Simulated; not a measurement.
Computed with DFT PBE, scalar-relativistic, plane waves, PAW. Settings: cutoff 420 eV, Γ-centred meshes spaced at most about 0.3 Å⁻¹, and about 0.25 Å⁻¹ or finer for metals (2π included), Gaussian smearing. Spin is collinear in cells that carry moments; the others ran without spin or lost their moments.

Each guess is relaxed in cell and atoms at zero pressure, on a coarse mesh first where it starts far from rest and then on a converged one. The steps can't lower the symmetry of the start, but it can rise. Energies are static (0 K, no zero-point motion).

Two unrelaxed guesses for Sc2BSb3:

Guess 1.

```yaml
crystal:
  lattice:
    - [6.28933, 0.00000, 0.00000]
    - [-3.14467, 5.44672, 0.00000]
    - [0.00000, 0.00000, 4.85493]
  atoms:
    - { symbol: Sc, position: [0.33333, 0.66667, 0.15749] }
    - { symbol: Sc, position: [0.66667, 0.33333, 0.15749] }
    - { symbol: B, position: [0.00000, 0.00000, 0.14261] }
    - { symbol: Sb, position: [0.50000, 0.00000, 0.43872] }
    - { symbol: Sb, position: [0.00000, 0.50000, 0.43872] }
    - { symbol: Sb, position: [0.50000, 0.50000, 0.43872] }
```

Guess 2.

```yaml
crystal:
  lattice:
    - [3.86803, 0.00000, 0.00000]
    - [-1.93402, 3.34981, 0.00000]
    - [0.00000, 0.00000, 7.88943]
  atoms:
    - { symbol: Sc, position: [0.33333, 0.66667, 0.50000] }
    - { symbol: Sc, position: [0.66667, 0.33333, 0.50000] }
    - { symbol: B, position: [0.00000, 0.00000, 0.00000] }
    - { symbol: Sb, position: [0.33333, 0.66667, 0.00000] }
    - { symbol: Sb, position: [0.66667, 0.33333, 0.00000] }
    - { symbol: Sb, position: [0.00000, 0.00000, 0.50000] }
```

Problem. Where do they end, and which end is lower?

Solution. Guess 1 ends lower, by 42 meV/atom. Guess 1: P6mm at 27.7 Å³/atom → P6/mmm at 26.1 Å³/atom; Guess 2: P6/mmm at 17.0 Å³/atom → P6/mmm at 23.7 Å³/atom. Counting B or Sb atoms around Sc (for each partner element, those within 1.25 times its shortest distance or 1.15 times the sum of covalent radii, where it is the nearest in units of that sum or under 1.3), the end of guess 1 has Sc 6 and the end of guess 2 has Sc 5. End of guess 1. Conventional cell: a = 6.304 Å, c = 4.557 Å. Sc is surrounded by 6 Sb at 2.92 Å, 3 Sc at 3.64 Å and 3 B at 3.64 Å; B is surrounded by 6 Sc at 3.64 Å and 12 Sb at 3.89 Å (long contacts); Sb is surrounded by 4 Sc at 2.92 Å, 4 Sb at 3.15 Å and 4 B at 3.89 Å. End of guess 2. Conventional cell: a = 5.323 Å, c = 5.801 Å. Around Sc lie 5 Sb at 2.90–3.07 Å and 3 Sc at 3.07 Å; around B lie 8 Sb at 2.90–3.07 Å; Sb on a site of symmetry -6m2 is surrounded by 2 Sc at 2.90 Å, 3 Sb at 3.07 Å and 3 B at 3.07 Å; 1 more site not described.

Ends held by symmetry can be saddle points. Neither end is the lowest form computed: that has space group P-4m2 (No. 115) and lies 0.53 eV/atom below the better end. Even the lowest of the cells shown lies +0.34 eV/atom against the elements. Spin–orbit coupling, which can matter for Sb, is left out. Another magnetic order may lie lower. Some structure types and database cells were kept out of the candidates from the start, so a known form may be missing.
